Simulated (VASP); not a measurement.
**A VASP 6.6.1 single-point calculation on CdTe**

INCAR

```
NSW = 0
PREC = Accurate
GGA = PE
LDAUJ = 0 0
ISIF = 2
NELM = 75
ENCUT = 520
LCHARG = .FALSE.
EDIFF = 1E-7
LREAL = .FALSE.
LDAUTYPE = 2
LDAU = .TRUE.
LASPH = .TRUE.
ISMEAR = -1
IBRION = -1
LDAUU = 1.0 0
NBANDS = 16
LWAVE = .FALSE.
LDAUL = 2 -1
LMAXMIX = 4
SIGMA = 0.02
```

KPOINTS

```
KPOINTS created by Atomic Simulation Environment
0
Gamma
6 6 6
0 0 0
```

POSCAR

```
Cd Te
 1.0000000000000000
     0.1190431364000000    3.3005995989999999    3.3005995989999999
     3.3005995989999999    0.1190431364000000    3.3005995989999999
     3.3005995989999999    3.3005995989999999    0.1190431364000000
 Cd  Te
   1   1
Cartesian
  0.0249508207790779  0.0249508207790779  0.0249508207790779
  1.6551097628209219  1.6551097628209219  1.6551097628209219
```

The recommended PBE PAW datasets give the neutral cell 18 valence electrons.

Command

```
mpirun -np 1 vasp_std
```

**Question.** Predict the outcome of this run.

**Answer.** It converged. Results: gap between bands v and c on the k mesh 0.67 eV; least direct gap on the k mesh 0.67 eV; pressure 2.7 GPa. Band v is the last that the valence electrons fill when counted band by band, and c is the next.

OSZICAR

```
N       E                     dE             d eps       ncg     rms          rms(c)
DAV:   1     0.102098684677E+03    0.10210E+03   -0.83552E+03  1032   0.975E+02
DAV:   2    -0.103747052626E+01   -0.10314E+03   -0.98302E+02  1240   0.236E+02
DAV:   3    -0.473959561435E+01   -0.37021E+01   -0.36974E+01  1208   0.479E+01
DAV:   4    -0.477422952873E+01   -0.34634E-01   -0.34633E-01  1576   0.402E+00
DAV:   5    -0.477430220065E+01   -0.72672E-04   -0.72672E-04  1280   0.175E-01    0.583E+00
DAV:   6    -0.456558867614E+01    0.20871E+00   -0.36094E-01  1216   0.712E+00    0.461E+00
DAV:   7    -0.455111478145E+01    0.14474E-01   -0.11401E-01  1208   0.219E+00    0.167E+00
DAV:   8    -0.455232862791E+01   -0.12138E-02   -0.12134E-02  1128   0.125E+00    0.492E-01
DAV:   9    -0.455269541481E+01   -0.36679E-03   -0.10452E-03  1192   0.333E-01    0.120E-01
DAV:  10    -0.455275885398E+01   -0.63439E-04   -0.12024E-04  1312   0.109E-01    0.581E-02
DAV:  11    -0.455279807840E+01   -0.39224E-04   -0.64015E-05  1168   0.553E-02    0.274E-02
DAV:  12    -0.455279757441E+01    0.50398E-06   -0.23392E-06  1312   0.134E-02    0.139E-02
DAV:  13    -0.455279842991E+01   -0.85550E-06   -0.47331E-06  1216   0.106E-02    0.154E-02
DAV:  14    -0.455279840224E+01    0.27669E-07   -0.51606E-07  1312   0.483E-03
   1 F= -.45527984E+01 E0= -.45527984E+01  d E =-.476480E-09
```

On sound settings PBE gives a gap of 0.63 eV on its mesh and a pressure of 2.7 GPa for the intended cell.

Time and hardware: the VASP run behind this (2 atoms in its input) needed 43 s on one MPI rank of Intel Xeon Platinum 8488C. The host was shared, so the time is rough.
